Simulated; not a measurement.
The calculation used DFT PBE, scalar-relativistic, plane waves, PAW. Several structures of LaTlCl4 were relaxed, and the powder pattern of one of them was computed from 10° to 70° in 2θ (λ = 1.5406 Å; lines under 1 % are left out).

Cu Kα1 powder pattern (kinematic, no thermal factors).
2θ (°) (relative intensity): 18.09 (3), 21.47 (100), 23.07 (7), 25.69 (10), 28.21 (5), 29.47 (2), 34.79 (57), 34.91 (2), 36.64 (26), 39.59 (21), 42.87 (34), 43.75 (6), 47.14 (5), 47.70 (1), 51.51 (2), 52.79 (9), 54.45 (5), 55.04 (16), 57.63 (7), 58.35 (3), 59.61 (2), 60.93 (1), 61.15 (9), 63.20 (5), 64.79 (18), 64.86 (1), 66.33 (1), 67.95 (4)

Problem. Which structure gives it?
A.

```
La Tl Cl
1.0
     4.30166    0.00000    0.00000
     0.00000    4.62725    6.43593
     0.00000   -4.62725    6.43593
La Tl Cl
1 1 4
Direct
  0.50000 0.41726 0.41726
  0.00000 0.71378 0.71378
  0.00000 0.53252 0.16857
  0.50000 0.76731 0.40017
  0.00000 0.16857 0.53252
  0.50000 0.40017 0.76731
```

B.

```
La Tl Cl
1.0
     4.90072    0.00000    0.00000
     0.00000    4.90072    0.00000
     0.00000    0.00000    7.70486
La Tl Cl
1 1 4
Direct
  0.00000 0.00000 0.00000
  0.50000 0.50000 0.50000
  0.50000 0.00000 0.78582
  0.00000 0.50000 0.21418
  0.50000 0.00000 0.21418
  0.00000 0.50000 0.78582
```

C.

```
La Tl Cl
1.0
     6.58794    0.00000    0.00000
     0.00000    4.43778    0.00000
    -0.01949    0.00000    8.29330
La Tl Cl
1 1 4
Direct
  0.00000 0.50000 0.50000
  0.00000 0.00000 0.00000
  0.22111 0.00000 0.37122
  0.21542 0.50000 0.78313
  0.78458 0.50000 0.21687
  0.77889 0.00000 0.62878
```

Solution. B. Its strongest line, at 2θ = 21.47°, has d = λ/(2 sin θ) = 4.135 Å and is the (1 0 1) reflection of the conventional P4/mmm cell with a = 4.901 Å, c = 7.705 Å. The others have their strongest lines at 11.8° (A); 13.4° (C).

The cells needn't be stable.
